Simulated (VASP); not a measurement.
Runs of VASP 6.6.1 on Ti2Ni. It takes space group Fm-3m (No. 225, cubic). The conventional cell has a = 5.719 Å, b = 5.719 Å, c = 5.719 Å, α = 90.00°, β = 90.00°, γ = 90.00°. Around Ni (site symmetry m-3m) lie 8 Ti at 2.48 Å. Ti (site symmetry -43m) has 4 Ni at 2.48 Å as nearest neighbours. The cell was built by a generator and needn't be a form met in nature.

```csv
level,smearing,gap on the mesh (eV),pressure (GPa)
PBE,fermi-dirac 0.0302 eV,none,9.0
PBE,methfessel-paxton 0.001 eV,none,8.9
PBE+D4,fermi-dirac 0.0302 eV,none,(a)
PBE,tetrahedron,none,9.0
```

Alike in all rows: task single point; potentials or basis VASP PAW PBE potentials, release 64 (Ni, Ti_sv); no spin polarisation; cell as given; k mesh 5 × 5 × 5; cutoff (eV) 520; the mesh is coarse, so values aren't converged.

Question: Fill in the values left out.

Answer: (a) 6.5.

Caveats: all runs use coarse meshes; pairwise dispersion overbinds metals, which lowers pressure and volume (some runs); tetrahedron occupations give inexact forces and stress in metals (some runs).

A gap of «none» marks a metal or a gap under the smearing width.

Wall time of the runs with 3 atoms in the input: PBE single point (3 runs), 10 to 12 s each; PBE+D4 single point, 16 s. They ran on one MPI rank of AMD EPYC 9R45 (Zen 5). Launch command: `mpirun -np 1 vasp_std > vasp.out`. Each time covers all that its run computed. The hosts were shared with other jobs, which can slow a run.
